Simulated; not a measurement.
## Zr6CdMo: from a trial structure to a relaxed crystal

The calculation used an electronic-structure code, DFT PBE, scalar-relativistic, plane waves, PAW. Cutoff 420 eV, Γ-centred k mesh, Gaussian smearing, no spin polarisation in the final step.

Zr6CdMo was placed on the sites of a reported ZrTiF6 cell (Fm-3m, No. 225), with Cd in place of Zr, Mo in place of Ti, Zr in place of F, at a guessed volume.

```xyz
8
Lattice="0.0000 4.5087 4.5087 4.5087 0.0000 4.5087 4.5087 4.5087 0.0000" Properties=species:S:1:pos:R:3 pbc="T T T"
Zr    4.5087    4.5087    2.1928
Zr    4.5087    4.5087    6.8245
Zr    2.1928    4.5087    4.5087
Zr    6.8245    4.5087    4.5087
Zr    4.5087    2.1928    4.5087
Zr    4.5087    6.8245    4.5087
Cd    0.0000    0.0000    0.0000
Mo    4.5087    4.5087    4.5087
```

Cell and atoms relax at zero pressure; the relaxation can't lower the symmetry of the start. After a coarse first stage the cell is made exact in the group found at 0.06 Å.

The zero of energy is the elements' standard structures at the same level; no fitted shifts are applied.

Q: What does it relax into?

A: It keeps Fm-3m (No. 225). Conventional cell: a = 10.513 Å. Around Zr lie 1 Mo at 2.50 Å and 1 Cd at 2.75 Å; around Cd lie 6 Zr at 2.75 Å; Mo has 6 Zr at 2.50 Å.

Space group Fm-3m (No. 225). a = 10.513 Å, b = 10.513 Å, c = 10.513 Å, α = 90.00°, β = 90.00°, γ = 90.00°
| atom | site | symmetry | x | y | z |
| --- | --- | --- | --- | --- | --- |
| Zr | 24e | 4m.m | 0.5000 | 0.0000 | 0.7619 |
| Cd | 4a | m-3m | 0.0000 | 0.0000 | 0.0000 |
| Mo | 4b | m-3m | 0.5000 | 0.0000 | 0.0000 |

Q: What are its volume, energy, density and gap?

A: The volume per atom is 36.31 Å³, the density is 4.32 g/cm³ and the energy over the elements is 1.52 eV/atom. The gap on the 6×6×6 mesh is 0 eV (a metal).

The final run used a 6×6×6 mesh on its 8-atom cell and 0.10 eV smearing. The k mesh leaves about 4 meV/atom of noise in metals. Symmetry constrained the relaxation, so the result can be a saddle point.

Cost: 3 runs of about 3.6 core-minutes in all, on Arm Neoverse V1 (shared hosts).